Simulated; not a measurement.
An input:

```yaml
crystal:
  lattice:
    - [2.8822122173, 0.0, 0.0]
    - [-1.4411061087, 2.4960689993, 0.0]
    - [0.0, 0.0, 5.2635366844]
  atoms:
    - { symbol: Nb, position: [0.3333333333, 0.6666666667, 0.25] }
    - { symbol: Nb, position: [0.6666666667, 0.3333333333, 0.75] }
hamiltonian:
  xc: revpbe
  pseudopotentials:
    kind: paw
    paw:
      Nb: "pseudopotentials/Nb.paw"
basis:
  ecutwfc: 420
  fft_grid_basis: typed
kpoints:
  mp_grid: { grid: [21, 21, 10], shift: [0, 0, 0] }
magnetization:
  spin_polarized: false
scf:
  occupations: { method: fermi_dirac, width: 0.1 }
output:
  write_density: true
  write_potential: true
  elf: true
  volumetric_format: npy
```

Output

```
Engine: dft, x86_64-unknown-linux-gnu
Pseudopotentials: kind: paw
Pseudopotential: Nb, paw, valence charge 13, recommended cutoff 420 eV (normal) 
Functional definition: revPBE
  parameter kappa = 1.245
  parameter beta = 0.06672455060314922
  exchange = pbe_x(kappa = kappa, mu = beta*pi^2/3)
  correlation = pbe_c(beta = beta)
Crystal: 2 atoms, lattice volume = 37.867 Å³
Basis set: ecut = 420 eV, 737 PW (Γ)
Bands: 17, of which v1, the nominal top of the filled ones, is band 13 counted from 1 (12 counted from 0)
Symmetry: 24 space group operations
Space group: P63/mmc (ITA 194), of the structure as read, at distance tolerance 3.4e-5 Å
k-points: 288 of 4410
Non-local potential: Nb, projectors of the file, l = 0: 3, l = 1: 2, l = 2: 2, l = 3: 1
PAW form: soft (Blöchl's): semilocal exchange-correlation on the pseudo side does not see the compensation charge
PAW frozen core: Nb, regenerated for the run's functional, and the local potential with it (the file was generated under x = pbe(κ = 0.804, μ = 0.2195149727645171), c = pbe(β = 0.06672455060314922))
PAW one-centre angular grid: Nb, 590 points (default); XC on 64 Gauss nodes
Initial density: superposition of atomic densities (neutral atoms: chi_scale 0, normalization atom), corrected by the library's trained network
Initial wavefunctions: pseudopotential atomic-orbital guess
Functional: x = revpbe(κ = 1.245, μ = 0.2195149727645171), c = pbe(β = 0.06672455060314922)
SCF iter   1: F=—  HF=-9113.854441 eV  |F-HF|=—  |Δ(HF+E_count)|=         —  Δρ=3.79e-3  dr2=4.71e-3  ethr=1.77e-3  ⟨swp⟩=5.0  Hψ=21579  notcnv=0
SCF iter   2: F=—  HF=-9113.854152 eV  |F-HF|=—  |Δ(HF+E_count)|=   2.89e-4  Δρ=2.34e-3  dr2=1.99e-3  ethr=1.81e-5  ⟨swp⟩=1.5  Hψ=7902  notcnv=0
SCF iter   3: F=—  HF=-9113.853758 eV  |F-HF|=—  |Δ(HF+E_count)|=   3.94e-4  Δρ=3.45e-4  dr2=2.75e-5  ethr=7.67e-6  ⟨swp⟩=2.0  Hψ=6353  notcnv=0
SCF iter   4: F=—  HF=-9113.853759 eV  |F-HF|=—  |Δ(HF+E_count)|=   1.25e-6  Δρ=9.03e-5  dr2=2.81e-6  ethr=1.06e-7  ⟨swp⟩=2.0  Hψ=8140  notcnv=0
SCF iter   5: F=—  HF=-9113.853759 eV  |F-HF|=—  |Δ(HF+E_count)|=   4.11e-7  Δρ=3.27e-5  dr2=2.72e-7  ethr=1.08e-8  ⟨swp⟩=2.1  Hψ=7319  notcnv=0
SCF iter   6: F=-9113.853759 eV  HF=-9113.853759 eV  |F-HF|=6.13e-10  |Δ(HF+E_count)|=   4.91e-8  Δρ=3.33e-6  dr2=3.45e-9  ethr=3.85e-10  ⟨swp⟩=2.1  Hψ=10157  notcnv=0
SCF 1 converged in 6 iterations: F = -9113.853759 eV  dr2 = 3.45e-9
SCF converged after 6 iterations
Free energy (F): -9113.853759 eV
Harris-Foulkes:  -9113.853759 eV  (|F-HF|=6.13e-10)
Internal energy: -9113.759480 eV  (E = F + TS)
E sigma→0 (E₀):  -9113.806619 eV
Entropy (-TS):   -0.094279 eV (-47.139 meV/atom)
Fermi energy:    17.186093 eV
--- Per-component energies (eV) ---
  E_band       = -159.273102
  E_kinetic    = 788.007575
  E_local      = -1455.883603  (includes V_loc(G=0)·N_el)
  E_nonlocal   = 238.543237
  E_hartree    = 454.558574
  E_xc         = -350.780796
  E_vxc        = -424.994543  (∫ρ·V_xc dr)
  E_paw        = -6156.159637  (= ΣΔE_a)
  E_vpaw       = -214.061674  (= ΣTr[D̂ρ^β])
  E_aug_tail   = 0.000013  (compensation charges beyond the density's cutoff)
  E_ewald      = -2631.921060
  E_core_change = -0.123784  (= ΣΔE_core)
  E_smearing   = -0.094279  (= −TS)
  E_closure    = 0.000000  (closes the sum)
  Σ components = -9113.853759   (vs F -9113.853759, Δ=0.00e0)
--- Band table (eV; the first three rows and the last of 288) ---
  k-point 0: bands = ["-37.5659", "-37.4493", "-14.0362", "-13.1596", "-12.9433", "-12.9433", "-12.8646", "-12.8646", "11.0437", "13.3477", "16.2388", "17.5090", "17.5090", "17.5745", "17.9383", "17.9383", "19.7132"]
  k-point 1: bands = ["-37.5631", "-37.4522", "-14.0158", "-13.1823", "-12.9414", "-12.9414", "-12.8666", "-12.8666", "11.1223", "13.3403", "16.2085", "17.4096", "17.5020", "17.5020", "17.9127", "17.9127", "19.7758"]
  k-point 2: bands = ["-37.5549", "-37.4606", "-13.9565", "-13.2477", "-12.9359", "-12.9359", "-12.8722", "-12.8722", "11.3506", "13.3040", "16.1272", "16.9980", "17.4893", "17.4893", "17.8432", "17.8432", "19.9499"]
  k-point 287: bands = ["-37.2917", "-37.2917", "-13.8621", "-13.8621", "-13.7632", "-13.7632", "-13.2815", "-13.2815", "15.1230", "15.1230", "15.4745", "15.4745", "16.7774", "16.7774", "18.3102", "18.3102", "21.3516"]
```

Run time: the run behind this (2 atoms in its input) took 5.8 s of wall time on 2 threads (processor not recorded). The program was a development build.
